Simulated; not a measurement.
# Two states of LiMnO$_{2}$

```
Li Mn O
1.0
     4.55413    0.00000    0.00000
     0.00000    2.79257    0.00000
     0.00000    0.00000    5.72190
Li Mn O
2 2 4
Direct
  0.25000 0.25000 0.08300
  0.75000 0.75000 0.91700
  0.25000 0.25000 0.63100
  0.75000 0.75000 0.36900
  0.75000 0.25000 0.14100
  0.25000 0.75000 0.85900
  0.75000 0.25000 0.61200
  0.25000 0.75000 0.38800
```

Single point with r2SCAN, with U_eff = 5.54 eV on Mn d (all-electron-ortho-atomic projectors). Cutoff 500 eV, PAW datasets, 4×7×3 Γ-centred k mesh, gaussian filling (width 0.0329 eV). The cell carries a charge of -2 e on a uniform background.

State A: Mn3 up, Mn4 down (collinear spin). State B: Mn3 up, Mn4 up (collinear spin).

Q: Compare the two self-consistent states.

A: State A is lower by 1.8 meV an atom at zero smearing.

```json
{"state": "A", "free energy (meV/atom)": "0.0", "largest moment in a small sphere (μB)": "3.95", "net moment (μB/cell)": "0.00", "gap on mesh (eV)": "3.23", "pressure (GPa)": "n/a", "largest force (eV/Å)": "4.25"}
{"state": "B", "free energy (meV/atom)": "1.8", "largest moment in a small sphere (μB)": "3.95", "net moment (μB/cell)": "10.00", "gap on mesh (eV)": "3.13", "pressure (GPa)": "n/a", "largest force (eV/Å)": "4.25"}
```

Origin: a known structure type with other elements, at an estimated volume, so it need not be a known compound. Caveats: atoms or cell far from equilibrium; charged cell with a uniform background; an odd or shifted mesh can miss the band edges, so this level's true gap may be smaller.

Cost: of two timed runs behind this (inputs of 8 atoms), the shorter needed 81 s of wall time and the longer 2.1 min, on one thread (processor not recorded). The program was a development build.
